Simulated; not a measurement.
PtS-type ThN

Computed with an electronic-structure code (plane waves, PAW, 420 eV cutoff): PBEsol, scalar-relativistic, no spin polarisation, 8×8×6 k-mesh, Gaussian smearing of 0.05 eV; PAW files: the program's generated set soft_2.

```cif
data_structure
_symmetry_space_group_name_H-M 'P4_2/mmc'
_symmetry_Int_Tables_number 131
_cell_length_a 3.7135
_cell_length_b 3.7135
_cell_length_c 5.9564
_cell_angle_alpha 90.000
_cell_angle_beta 90.000
_cell_angle_gamma 90.000
_cell_volume 82.14
loop_
_atom_site_label
_atom_site_type_symbol
_atom_site_symmetry_multiplicity
_atom_site_Wyckoff_symbol
_atom_site_fract_x
_atom_site_fract_y
_atom_site_fract_z
_atom_site_occupancy
Th1 Th 2 c 0.00000 0.50000 0.00000 1
N1 N 2 e 0.00000 0.00000 0.25000 1
```

The start was a prototype's sites filled with these elements. The Crystallography Open Database lists the compound in space group Fm-3m (rock salt), so this is a trial structure.

The cell above was scaled in volume, and shape and atoms were relaxed at each volume within its symmetry. Energies are counted from the cell above.

The cell is relaxed to zero pressure at this level.

```csv
V (Å³/atom),ΔE (meV/atom),P (GPa)
19.71,14.3,5.9
20.12,3.3,2.7
20.53,0.0,-0.1
20.95,3.6,-2.7
21.36,13.5,-5.0
```

Task: What do the points give for the equilibrium volume, the bulk modulus and its pressure derivative (third-order Birch–Murnaghan)?

Result: V0 = 20.52 Å³/atom, B0 = 136 GPa, B0′ = 4.1.

B0·V0 = 135.5 GPa × 20.52 Å³ = 17.36 eV/atom sets the scale: near the minimum ΔE ≈ ½ B0 V0 x², with x = V/V0 − 1, and a pressure of 1.4 GPa squeezes the volume by about 1 %. At the ends of the curve: x = −3.9 % predicts 13.4 meV/atom and the run gives 14.3; x = +4.1 % predicts 14.5 meV/atom and the run gives 13.5. The lopsidedness is anharmonic: atoms resist being pushed together more than being pulled apart.

These numbers lack spin–orbit coupling. The run is a metal.

Wall time of the runs with 4 atoms in the input, where recorded: PBEsol single point, 16 s; PBEsol fixed-volume relaxation (4 runs), 9.4 to 19 s each. They ran on 4 threads of Arm Neoverse N1. Launch command: `dft run input.yaml --threads 4 --pin off --max-ram 4096MiB --backend cpu --events-out ev --progress --plain --runs-dir out`. The times give a sense of scale, and aren't a controlled comparison. The hosts were shared, so the times are rough. The program was a development build.
